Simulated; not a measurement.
**Stability test of a Sr3Rh cell**

All numbers below come from DFT PBE, scalar-relativistic, plane waves, PAW. Plane waves to 420 eV, a k mesh through Γ of 6×6×6 on the computed 8-atom cell and Gaussian smearing (0.10 eV); no spin polarisation.

The cell below (8 atoms, Pm-3n (No. 223)) is relaxed within its symmetry. It is a trial structure, and others of Sr3Rh can lie lower.

```yaml
crystal:
  lattice:
    - [6.49669, 0.00000, 0.00000]
    - [0.00000, 6.49669, 0.00000]
    - [0.00000, 0.00000, 6.49669]
  atoms:
    - { symbol: Sr, position: [0.00000, 0.50000, 0.25000] }
    - { symbol: Sr, position: [0.00000, 0.50000, 0.75000] }
    - { symbol: Sr, position: [0.25000, 0.00000, 0.50000] }
    - { symbol: Sr, position: [0.75000, 0.00000, 0.50000] }
    - { symbol: Sr, position: [0.50000, 0.75000, 0.00000] }
    - { symbol: Sr, position: [0.50000, 0.25000, 0.00000] }
    - { symbol: Rh, position: [0.00000, 0.00000, 0.00000] }
    - { symbol: Rh, position: [0.50000, 0.50000, 0.50000] }
```

For the test it was strained at random by about 1.5 %, the atoms were moved at random (σ = 0.10 Å), and all was relaxed without symmetry on a coarse k mesh with 0.1 eV smearing.

For metals, differences of a few meV/atom aren't resolved.

**Question.** What happens?

**Answer.** It doesn't return. The energy falls by 380 meV/atom on that mesh, the volume changes by +10.0 %, and the end has space group Cc (No. 9) at a loose tolerance.

Cost: 3 runs of about 13 core-minutes in all, on Intel Xeon 6975P-C (Granite Rapids) (shared hosts).